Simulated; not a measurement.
## Property card for Si$_{7}$Ge

All numbers below come from DFT PBE, scalar-relativistic, plane waves, PAW.

Settings: cutoff 420 eV, Γ-centred mesh 8×8×8 on the computed 8-atom cell, Gaussian smearing of 0.02 eV; no spin polarisation.

The structure is relaxed at this level of theory with its symmetry kept, and needn't be the ground state of this composition.

```yaml
crystal:
  lattice:
    - [5.50090, 0.00000, 0.00000]
    - [0.00000, 5.50090, 0.00000]
    - [0.00000, 0.00000, 5.50090]
  atoms:
    - { symbol: Si, position: [0.00000, 0.50000, 0.50000] }
    - { symbol: Si, position: [0.74706, 0.74706, 0.25294] }
    - { symbol: Si, position: [0.50000, 0.00000, 0.50000] }
    - { symbol: Si, position: [0.50000, 0.50000, 0.00000] }
    - { symbol: Si, position: [0.74706, 0.25294, 0.74706] }
    - { symbol: Si, position: [0.25294, 0.74706, 0.74706] }
    - { symbol: Si, position: [0.25294, 0.25294, 0.25294] }
    - { symbol: Ge, position: [0.00000, 0.00000, 0.00000] }
```

(1) Formation energy from the elements' standard states (uncorrected)?

(2) Kohn–Sham band gap?

(3) Orbital (Löwdin) character of the top 1 eV of the valence band?

(4) Orbital (Löwdin) character of the lowest 1 eV of the conduction band?

(5) Electron masses at the edge by direction of the standard setting (m_e; one valley, along these axes only; no spin-orbit coupling)?

(6) Hole masses at the edge by direction of the standard setting (m_e; one valley, along these axes only; no spin-orbit coupling)?

(7) Bulk modulus?

(8) Its pressure derivative?

(9) Electronic dielectric constant xx, yy, zz (independent particles)?

(10) Bader charge by site (e)?

Answers

(1) +0.007 eV/atom.

(2) 0.42 eV, direct at Γ.

(3) Si 3p 81 %, Ge 4p 15 %.

(4) Si 3p 52 %, Si 3s 22 %, unprojected 14 %.

(5) x: 0.29; y: 0.29; z: 0.29.

(6) x: 0.28, 0.28, 0.13; y: 0.28, 0.28, 0.13; z: 0.28, 0.28, 0.13.

(7) 85 GPa.

(8) 4.3.

(9) 14.1, 14.1, 14.1.

(10) Si (3 in the cell) 0.01, Si (4 in the cell) 0.06, Ge (1 in the cell) -0.28.

The cell was found from a proposed guess, not taken from experiment. Kohn–Sham gaps at this level usually fall short of measured ones. Löwdin shares on free-atom orbitals overweight diffuse shells in the empty bands.

Time and hardware: 4 of the runs behind this (inputs of 8 atoms) took 23 s to 8.1 min of wall time each, on one thread of Intel Xeon at 2.5 GHz (Skylake/Cascade Lake). Of these: PBE cell relaxation (2 runs), 23 s to 2.4 min each; PBE single point, 7.1 min. Launch command: `dft run input.yaml --threads 1 --pin off --max-ram 2560MiB --backend cpu --events-out ev --progress --plain --runs-dir out`. The times give a sense of scale, and aren't a controlled comparison. The hosts were shared with other jobs. The program was a development build.
